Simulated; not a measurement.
input.yaml

```yaml
crystal:
  lattice:
    - [-4.19248881, 4.19248881, 4.19248881]
    - [4.19248881, -4.19248881, 4.19248881]
    - [4.19248881, 4.19248881, -4.19248881]
  atoms:
    - { symbol: Mn, position: [0.3641290612, 0.0, 0.0], spin: 0.354 }
    - { symbol: Mn, position: [0.6056057601, 0.3188856448, 0.0], spin: -0.039 }
    - { symbol: Mn, position: [0.6056057601, 0.0, 0.3188856448], spin: -0.039 }
    - { symbol: Mn, position: [0.8076379728, 0.6300561775, 0.0], spin: 0.012 }
    - { symbol: Mn, position: [0.8076379728, 1.0, 0.6300561775], spin: 0.012 }
    - { symbol: Mn, position: [0.8224182047, 0.1923620272, 0.1923620272], spin: 0.012 }
    - { symbol: Mn, position: [1.0, 0.3641290612, 1.0], spin: 0.354 }
    - { symbol: Mn, position: [0.3188856448, 0.6056057601, 1.0], spin: -0.039 }
    - { symbol: Mn, position: [0.0, 0.6056057601, 0.3188856448], spin: -0.039 }
    - { symbol: Mn, position: [0.6300561775, 0.8076379728, 0.0], spin: 0.012 }
    - { symbol: Mn, position: [0.0, 0.8076379728, 0.6300561775], spin: 0.012 }
    - { symbol: Mn, position: [0.1923620272, 0.8224182047, 0.1923620272], spin: 0.012 }
    - { symbol: Mn, position: [0.0, 0.0, 0.3641290612], spin: 0.354 }
    - { symbol: Mn, position: [0.0, 0.3188856448, 0.6056057601], spin: -0.039 }
    - { symbol: Mn, position: [0.3188856448, 1.0, 0.6056057601], spin: -0.039 }
    - { symbol: Mn, position: [0.0, 0.6300561775, 0.8076379728], spin: 0.012 }
    - { symbol: Mn, position: [0.6300561775, 0.0, 0.8076379728], spin: 0.012 }
    - { symbol: Mn, position: [0.1923620272, 0.1923620272, 0.8224182047], spin: 0.012 }
    - { symbol: Mn, position: [0.0, 0.0, 0.0], spin: -1.025 }
    - { symbol: Mn, position: [0.6358709388, 0.6358709388, 0.6358709388], spin: 0.354 }
    - { symbol: Mn, position: [0.3943942399, 0.3943942399, 0.7132798847], spin: -0.039 }
    - { symbol: Mn, position: [0.7132798847, 0.3943942399, 0.3943942399], spin: -0.039 }
    - { symbol: Mn, position: [0.3943942399, 0.7132798847, 0.3943942399], spin: -0.039 }
    - { symbol: Mn, position: [0.6811143552, 0.6811143552, 0.2867201153], spin: -0.039 }
    - { symbol: Mn, position: [0.2867201153, 0.6811143552, 0.6811143552], spin: -0.039 }
    - { symbol: Mn, position: [0.6811143552, 0.2867201153, 0.6811143552], spin: -0.039 }
    - { symbol: Mn, position: [0.3699438225, 0.3699438225, 0.1775817953], spin: 0.012 }
    - { symbol: Mn, position: [0.1775817953, 0.3699438225, 0.3699438225], spin: 0.012 }
    - { symbol: Mn, position: [0.3699438225, 0.1775817953, 0.3699438225], spin: 0.012 }
hamiltonian:
  xc: lda
  pseudopotentials:
    kind: paw
    paw:
      Mn: "pseudopotentials/Mn.paw"
basis:
  ecutwfc: 420
  fft_grid_basis: typed
kpoints:
  mp_grid: { grid: [4, 4, 4], shift: [0, 0, 0] }
magnetization:
  spin_polarized: true
scf:
  occupations: { method: fermi_dirac, width: 0.05 }
```

Terminal output

```
Warning: the record states the generating functional pbe (its physics header spells it `PBE`), which answers neither for hamiltonian.xc's functional nor for the lda family's — results may be inconsistent (PPs are generated against a specific XC)
Engine: dft, aarch64-unknown-linux-gnu
Pseudopotentials: kind: paw
Pseudopotential: Mn, paw, valence charge 15, recommended cutoff 420 eV (normal) 
Functional definition: SPW92
  exchange = slater_x
  correlation = pw_c
Crystal: 29 atoms, lattice volume = 294.765 Å³
Basis set: ecut = 420 eV, 5775 PW (Γ)
Bands: 263, of which v1, the nominal top of the filled ones, is band 218 counted from 1 (217 counted from 0)
Symmetry: 24 space group operations
Space group: I-43m (ITA 217), of the structure as read, at distance tolerance 6.7e-5 Å
Magnetic group: BNS 217.78 (UNI 1580), of the structure as read, at distance tolerance 6.7e-5 Å
k-points: 8 of 64 (time reversal used)
Non-local potential: Mn, projectors of the file, l = 0: 3, l = 1: 2, l = 2: 3, l = 3: 1
PAW form: soft (Blöchl's): semilocal exchange-correlation on the pseudo side does not see the compensation charge
PAW frozen core: Mn, regenerated for the run's functional, and the local potential with it (the file was generated under x = pbe(κ = 0.804, μ = 0.2195149727645171), c = pbe(β = 0.06672455060314922))
PAW one-centre angular grid: Mn, 590 points (default); XC on 64 Gauss nodes
Initial density: superposition of atomic densities (chi_scale 0.1, normalization cell)
Starting moments: Σ|m| = 3.053 μB on 29 of 29 sites
Initial wavefunctions: pseudopotential atomic-orbital guess
Functional: x = slater, c = lda
SCF iter   1: F=—  HF=-111387.584812 eV  |F-HF|=—  |Δ(HF+E_count)|=         —  Δρ=7.81e-2 (↑7.79e-2 ↓7.81e-2)  dr2=4.80e1  dr2_m=4.37e-2  M=0.095 μB ∫|m|=2.652 μB  β_m=0.30  ethr=3.10e-3  ⟨swp⟩=5.2  Hψ=13354  notcnv=0  defer=2
Mixer restart at iter 1: flushing history
spin=Collinear: Kerker preconditioning applied to the charge; magnetization (m = ρ↑ − ρ↓) channel mixes plain (no charge-response kernel on spin).
SCF iter   2: F=—  HF=-111373.878238 eV  |F-HF|=—  |Δ(HF+E_count)|=    1.37e1  Δρ=3.44e-2 (↑3.40e-2 ↓3.44e-2)  dr2=9.98e0  dr2_m=1.19e-2  M=0.099 μB ∫|m|=2.726 μB  β_m=0.40  ethr=3.10e-3  ⟨swp⟩=3.9  Hψ=9175  notcnv=0  defer=196
SCF iter   3: F=—  HF=-111390.761873 eV  |F-HF|=—  |Δ(HF+E_count)|=    1.69e1  Δρ=9.46e-3 (↑9.34e-3 ↓9.46e-3)  dr2=7.94e-1  dr2_m=2.90e-3  M=0.111 μB ∫|m|=2.772 μB  β_m=0.65  ethr=2.29e-3  ⟨swp⟩=2.9  Hψ=6422  notcnv=0  defer=196
SCF iter   4: F=—  HF=-111399.821976 eV  |F-HF|=—  |Δ(HF+E_count)|=    9.06e0  Δρ=6.89e-3 (↑6.89e-3 ↓6.34e-3)  dr2=2.87e-1  dr2_m=1.12e-3  M=0.167 μB ∫|m|=2.781 μB  β_m=0.63  ethr=1.83e-4  ⟨swp⟩=4.9  Hψ=8520  notcnv=0  defer=85
SCF iter   5: F=—  HF=-111400.005592 eV  |F-HF|=—  |Δ(HF+E_count)|=         —  Δρ=3.02e-3 (↑3.02e-3 ↓2.90e-3)  dr2=8.66e-2  dr2_m=3.97e-3  M=0.265 μB ∫|m|=2.857 μB  β_m=0.63  ethr=6.60e-5  ⟨swp⟩=3.2  Hψ=8140  notcnv=0  defer=85
...
SCF iter  14: F=—  HF=-111400.028860 eV  |F-HF|=—  |Δ(HF+E_count)|=   7.86e-6  Δρ=6.88e-5 (↑3.33e-5 ↓6.88e-5)  dr2=2.92e-5  dr2_m=2.14e-6  M=0.383 μB ∫|m|=3.271 μB  β_m=0.91  ethr=8.50e-9  ⟨swp⟩=2.1  Hψ=7618  notcnv=0  defer=85
SCF iter  15: F=—  HF=-111400.028858 eV  |F-HF|=—  |Δ(HF+E_count)|=   1.68e-6  Δρ=4.42e-5 (↑3.99e-5 ↓4.42e-5)  dr2=1.66e-5  dr2_m=5.63e-8  M=0.383 μB ∫|m|=3.270 μB  β_m=0.70  ethr=6.72e-9  ⟨swp⟩=2.0  Hψ=7579  notcnv=0  defer=85
SCF iter  16: F=—  HF=-111400.028857 eV  |F-HF|=—  |Δ(HF+E_count)|=   5.07e-7  Δρ=1.81e-5 (↑1.81e-5 ↓1.56e-5)  dr2=1.19e-6  dr2_m=3.84e-7  M=0.382 μB ∫|m|=3.265 μB  β_m=0.85  ethr=3.81e-9  ⟨swp⟩=2.0  Hψ=7558  notcnv=0  defer=85
SCF iter  17: F=—  HF=-111400.028858 eV  |F-HF|=—  |Δ(HF+E_count)|=   3.18e-7  Δρ=9.51e-6 (↑7.41e-6 ↓9.51e-6)  dr2=4.46e-7  dr2_m=1.03e-7  M=0.383 μB ∫|m|=3.273 μB  β_m=0.92  ethr=2.72e-10  ⟨swp⟩=2.0  Hψ=7829  notcnv=0  defer=85
SCF iter  18: F=—  HF=-111400.028858 eV  |F-HF|=—  |Δ(HF+E_count)|=   4.15e-8  Δρ=4.91e-6 (↑4.91e-6 ↓3.05e-6)  dr2=2.03e-7  dr2_m=5.35e-9  M=0.383 μB ∫|m|=3.275 μB  β_m=0.90  ethr=1.02e-10  ⟨swp⟩=2.1  Hψ=7680  notcnv=0  defer=81
SCF iter  19: F=—  HF=-111400.028858 eV  |F-HF|=—  |Δ(HF+E_count)|=   8.99e-9  Δρ=1.50e-6 (↑1.50e-6 ↓8.65e-7)  dr2=7.53e-9  dr2_m=3.10e-9  M=0.383 μB ∫|m|=3.275 μB  β_m=0.95  ethr=4.66e-11  ⟨swp⟩=2.0  Hψ=5610  notcnv=0  defer=81
SCF iter  20: F=—  HF=-111400.028858 eV  |F-HF|=—  |Δ(HF+E_count)|=   3.58e-9  Δρ=2.90e-6 (↑2.83e-6 ↓2.90e-6)  dr2=1.59e-7  dr2_m=2.23e-11  M=0.383 μB ∫|m|=3.275 μB  β_m=0.93  ethr=1.73e-12  ⟨swp⟩=2.0  Hψ=7634  notcnv=0  defer=81
SCF iter  21: F=-111400.028858 eV  HF=-111400.028858 eV  |F-HF|=3.78e-8  |Δ(HF+E_count)|=   3.32e-9  Δρ=1.49e-6 (↑1.47e-6 ↓1.49e-6)  dr2=3.91e-8  dr2_m=7.25e-12  M=0.383 μB ∫|m|=3.275 μB  ethr=1.73e-12  ⟨swp⟩=7.6  Hψ=11870  notcnv=0
SCF 1 converged in 21 iterations: F = -111400.028858 eV  dr2 = 3.91e-8
SCF converged after 21 iterations
Magnetization: 0.3827 μB (217.6913 up, 217.3087 down)
Absolute magnetization: 3.3705 μB (∫|ρ↑−ρ↓|, with the PAW one-centre terms)
Spin contamination: 0.5740 ħ² per cell (⟨S²⟩ above its minimum at these occupations)
Per-site moments (μB) at R_I (Å): [(0.3757607305971208, 0.98741147022699), (-0.02655593998786312, 0.926803428975293), (-0.026555939987863292, 0.926803428975293), (0.012216604760343176, 0.8686389528532895), (0.012216604760342696, 0.8686389528532895), (0.01221660476034274, 0.868638952853289), (0.3757607305971205, 0.98741147022699), (-0.026555939987862678, 0.926803428975293), (-0.026555939987862986, 0.926803428975293), (0.012216604760343084, 0.8686389528532895), (0.012216604760343083, 0.8686389528532895), (0.012216604760342817, 0.868638952853289), (0.375760730597121, 0.98741147022699), (-0.026555939987863188, 0.926803428975293), (-0.026555939987863226, 0.926803428975293), (0.012216604760342746, 0.8686389528532895), (0.012216604760342533, 0.8686389528532895), (0.01221660476034247, 0.868638952853289), (-0.9651320855704804, 1.065034071989848), (0.37576073059712073, 0.9874114702269904), (-0.026555939987862986, 0.9268034289752927), (-0.026555939987863066, 0.9268034289752927), (-0.02655593998786291, 0.9268034289752927), (-0.02655593998786279, 0.9268034289752924), (-0.02655593998786273, 0.9268034289752924), (-0.02655593998786345, 0.9268034289752924), (0.012216604760342708, 0.868638952853289), (0.012216604760342932, 0.868638952853289), (0.012216604760342661, 0.868638952853289)]
Free energy (F): -111400.028858 eV
Harris-Foulkes:  -111400.028858 eV  (|F-HF|=3.78e-8)
Internal energy: -111399.789543 eV  (E = F + TS)
E sigma→0 (E₀):  -111399.909200 eV
Entropy (-TS):   -0.239315 eV (-8.252 meV/atom)
Fermi energy:    21.338962 eV
--- Per-component energies (eV) ---
  E_band       = -4091.655006
  E_kinetic    = 9017.561075
  E_local      = -44057.384723  (includes V_loc(G=0)·N_el)
  E_nonlocal   = 6975.983324
  E_hartree    = 18396.715903
  E_xc         = -3369.228147
  E_vxc        = -4337.776646  (∫ρ·V_xc dr)
  E_paw        = -35917.797291  (= ΣΔE_a)
  E_vpaw       = -8483.466119  (= ΣTr[D̂ρ^β])
  E_aug_tail   = -0.000282  (compensation charges beyond the density's cutoff)
  E_ewald      = -62456.774039
  E_core_change = 11.134638  (= ΣΔE_core)
  E_smearing   = -0.239315  (= −TS)
  E_closure    = -0.000000  (closes the sum)
  Σ components = -111400.028858   (vs F -111400.028858, Δ=0.00e0)
```

Time and hardware: the run behind this (29 atoms in its input) took 2.5 min of wall time on 8 threads (processor not recorded). The program was a development build.
